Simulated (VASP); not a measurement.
A run of VASP 6.6.1:

Contents of POSCAR:

```
MoS2
1.0
    3.1722934733      0.0000000000      0.0000000000
   -1.5861467366      2.7472867361      0.0000000000
    0.0000000000      0.0000000000     30.3169170444
S Mo
2 1
Direct
    0.3333333333      0.6666666667      0.6700316045
    0.3333333333      0.6666666667      0.7733361246
    0.6666666667      0.3333333333      0.7220192828
```

File INCAR.step1:

```
SYSTEM = MoS2
PREC = Accurate
ENCUT = 520
ISMEAR = 0
SIGMA = 0.04
LREAL = .False.
LASPH = .True.
NELM = 100
LDIPOL = .True.
IDIPOL = 3
DIPOL = 0.5 0.5 0.722
NBANDS = 20
GGA = PE
ALGO = Normal
EDIFF = 1E-4
LWAVE = .True.
LCHARG = .False.
```

File INCAR.step2:

```
SYSTEM = MoS2
PREC = Accurate
ENCUT = 520
EDIFF = 1E-6
ISMEAR = 0
SIGMA = 0.04
LREAL = .False.
LASPH = .True.
NELM = 100
ALGO = Normal
ISIF = 2
LWAVE = .False.
LCHARG = .False.
LDIPOL = .True.
IDIPOL = 3
DIPOL = 0.5 0.5 0.722
METAGGA = R2SCAN
LMIXTAU = .True.
LUSE_VDW = .True.
IVDW_NL = 2
BPARAM = 11.95
CPARAM = 0.0093
NBANDS = 20
ISTART = 1
```

File KPOINTS:

```
Automatic mesh
0
Gamma
  15 15 1
  0 0 0
```

Potentials or basis: VASP PAW PBE potentials, release 64 (S, Mo_sv).

Run with:

```sh
$ cat potpaw_PBE.64/S/POTCAR potpaw_PBE.64/Mo_sv/POTCAR > POTCAR
$ cp INCAR.step1 INCAR
$ mpirun -np 1 vasp_std > vasp.out
$ cp INCAR.step2 INCAR
$ mpirun -np 1 vasp_std > vasp.out
```

Hardware: 1 thread of Intel(R) Xeon(R) Platinum 8488C (Sapphire Rapids), with other jobs on the host.

**Question.** Estimate the wall time of this run.

**Answer.** It took 15 min on 1 thread of Intel(R) Xeon(R) Platinum 8488C (Sapphire Rapids) (shared host), peak memory 0.94 GiB. Counts: scf iterations 24, k points 27.
